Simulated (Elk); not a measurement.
**Band table of a virtual crystal with nuclear charges 47.53**

```
cell (Å)
  0.0000 2.1768 2.1768
  2.1768 0.0000 2.1768
  2.1768 2.1768 0.0000
atom  nuclear charge  fractional position
  1  47.53  0.0000 0.0000 0.0000
```

This is a prototype cell at a chosen volume, and whether it is the ground state is a separate question.

All numbers are LDA results (scalar-relativistic) from Elk 11.2.3 (with local patches), with a Γ-centred 15×15×15 k mesh, Fermi–Dirac smearing of 0.054 eV, R·Kmax = 7.5, lmax = 8, sphere radii Z=47.53 2.60 bohr, no spin polarisation. Methods: all-electron APW+lo with Dirac cores.

This run: fcc structure.

Fractional nuclear charges stand for the mean of neighbouring elements (virtual-crystal approximation).

Elk's basis wasn't converged run by run.

Path points, in fractions of the reciprocal vectors: Γ (0.000, 0.000, 0.000), X (0.500, 0.000, 0.500), U (0.625, 0.250, 0.625), K (0.375, 0.375, 0.750), L (0.500, 0.500, 0.500), W (0.500, 0.250, 0.750). The distance column jumps between branches of the path. Levels in eV from the Fermi level; bands 4 to 12, counted from the lowest band of the run. The gap is zero.

```
# k(1/Å) point b4 b5 b6 b7 b8 b9 b10 b11 b12
0.000 Γ -8.01 -6.72 -6.72 -6.72 -6.08 -6.08 15.08 16.82 16.82
0.206 - -7.83 -6.77 -6.67 -6.67 -6.12 -6.06 14.85 15.81 15.81
0.412 - -7.35 -6.90 -6.52 -6.52 -6.20 -5.99 13.99 13.99 14.39
0.619 - -7.08 -7.01 -6.30 -6.30 -5.90 -5.82 12.16 12.16 13.95
0.825 - -7.28 -7.14 -6.01 -6.01 -5.80 -4.62 10.54 10.54 10.98
1.031 - -7.45 -7.37 -5.74 -5.74 -5.70 -2.97 7.76 9.26 9.26
1.237 - -7.57 -7.55 -5.63 -5.53 -5.53 -1.07 4.93 8.44 8.44
1.443 X -7.62 -7.61 -5.61 -5.47 -5.47 0.25 3.29 8.15 8.15
1.613 - -7.58 -7.54 -5.65 -5.56 -5.48 0.49 3.32 7.07 8.34
1.783 - -7.51 -7.34 -5.83 -5.76 -5.54 1.15 3.40 5.15 8.89
1.953 U -7.39 -7.07 -6.15 -5.91 -5.63 2.13 2.68 4.09 9.77
2.837 K -7.39 -7.07 -6.15 -5.91 -5.63 2.13 2.68 4.09 9.77
3.029 - -7.22 -6.74 -6.47 -6.08 -5.77 0.58 3.51 4.54 11.09
3.220 - -7.05 -6.73 -6.49 -6.23 -5.94 -1.42 5.11 5.46 12.68
3.411 - -6.91 -6.87 -6.37 -6.29 -6.13 -3.19 6.81 6.89 14.51
3.603 - -6.90 -6.85 -6.37 -6.31 -6.29 -4.64 8.57 8.82 16.17
3.794 - -7.01 -6.87 -6.48 -6.43 -6.25 -5.63 10.65 10.85 17.46
3.985 - -7.45 -6.81 -6.61 -6.56 -6.17 -6.01 12.93 12.97 16.55
4.177 - -7.86 -6.75 -6.69 -6.68 -6.11 -6.07 14.66 15.35 16.27
4.368 Γ -8.01 -6.72 -6.72 -6.72 -6.08 -6.08 15.08 16.82 16.82
4.576 - -7.83 -6.74 -6.69 -6.69 -6.09 -6.09 14.22 15.61 16.60
4.785 - -7.42 -6.65 -6.61 -6.61 -6.09 -6.09 11.16 15.48 16.12
4.993 - -7.32 -6.59 -6.59 -6.00 -6.00 -5.89 7.98 15.20 15.56
5.201 - -7.43 -6.64 -6.64 -5.81 -5.81 -4.52 4.98 14.71 14.99
5.410 - -7.54 -6.69 -6.69 -5.65 -5.65 -2.79 2.27 14.29 14.54
5.618 L -7.58 -6.71 -6.71 -5.57 -5.57 -1.36 0.51 14.14 14.37
5.788 - -7.52 -6.74 -6.66 -5.70 -5.58 -1.12 0.56 13.25 13.28
5.958 - -7.36 -6.82 -6.53 -5.99 -5.61 -0.47 0.73 11.17 11.52
6.128 - -7.17 -6.92 -6.31 -6.30 -5.63 0.46 1.06 9.00 9.68
6.298 - -7.02 -6.98 -6.56 -6.12 -5.60 1.58 1.61 6.97 7.93
6.468 - -7.10 -6.84 -6.73 -6.04 -5.51 2.45 2.77 5.16 6.37
6.638 W -7.13 -6.79 -6.79 -6.04 -5.46 3.54 3.54 3.74 5.47
6.819 - -7.22 -7.14 -6.37 -5.95 -5.46 2.29 3.63 4.92 5.80
6.999 - -7.40 -7.40 -5.95 -5.78 -5.45 1.24 3.45 6.32 6.62
7.180 - -7.56 -7.55 -5.66 -5.60 -5.46 0.52 3.33 7.57 7.61
7.360 X -7.62 -7.61 -5.61 -5.47 -5.47 0.25 3.29 8.15 8.15
```

The Elk run behind this took 21 s (wall time) on one thread of Arm Neoverse N1. Launch command: `OMP_NUM_THREADS=1 elk`. The host was shared with other jobs, which can slow a run.
